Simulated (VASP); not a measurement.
Set up this calculation in VASP 6.6.1, as the native input.

| Quantity | Value |
| --- | --- |
| Task | relaxation of cell and atoms |
| Functional | PBE |
| Potentials or basis | VASP PAW PBE potentials, release 64 (Ba_sv, Zr_sv, O) |
| Cutoff | 520 eV |
| k mesh | 3 × 3 × 4 |
| Occupations | gaussian, width 0.15 eV |
| Spin | no spin polarisation |
| Further INCAR settings | PREC = Normal; ALGO = Fast; EDIFF = 0.0001; IBRION = 2; EDIFFG = -0.08; NSW = 24; ISIF = 3 |

The structure of BaZr2O3 lies in POSCAR:

```
BaZr2O3
1.0
    5.7070369200      0.0000000000      0.0000000000
   -2.8535184600      4.9424389600      0.0000000000
    0.0000000000      0.0000000000      3.2448921800
Ba Zr O
1 2 3
Direct
    0.0000000000      0.0000000000      0.0000000000
    0.3333333300      0.6666666700      0.0000000000
    0.6666666700      0.3333333300      0.0000000000
    0.5000000000      0.0000000000      0.5000000000
    0.5000000000      0.5000000000      0.5000000000
    0.0000000000      0.5000000000      0.5000000000
```

The cell was built by a generator and needn't be a form met in nature.

The input as run:

INCAR

```
SYSTEM = BaZr2O3
PREC = Normal
ENCUT = 520
EDIFF = 1E-4
ISMEAR = 0
SIGMA = 0.15
LREAL = .FALSE.
LASPH = .TRUE.
NELM = 60
ALGO = Fast
ISIF = 3
LWAVE = .FALSE.
LCHARG = .FALSE.
GGA = PE
IBRION = 2
NSW = 24
EDIFFG = -0.08
KPAR = 2
```

KPOINTS

```
Automatic mesh
0
G
  3 3 4
  0 0 0
```

Potentials or basis: VASP PAW PBE potentials, release 64 (Ba_sv, Zr_sv, O).

Run with:

```bash
$ cat potpaw_PBE.64/Ba_sv/POTCAR potpaw_PBE.64/Zr_sv/POTCAR potpaw_PBE.64/O/POTCAR > POTCAR
$ mpirun -np 2 vasp_std > vasp.out
```

It gave:

The relaxed volume is 15.04 Å³/atom. The relaxed cell is a = 5.679 Å, b = 5.679 Å, c = 3.231 Å, α = 90.00°, β = 90.00°, γ = 120.00° and the space group after relaxing (to 0.05 Å) is P6/mmm (No. 191). The energy gained by relaxing is 1.2 meV/atom. The ionic steps are 3 and the pressure after relaxing is 0.2 GPa. The band gap on the k mesh is none (metal or under the smearing width).

Caveat: the k mesh is coarse (spacing up to 0.48 Å⁻¹), so the values aren't converged.

It took 12 s on 2 MPI ranks on Intel(R) Xeon(R) 6975P-C (Granite Rapids), with other jobs on the host, peak memory 0.16 GiB a rank.
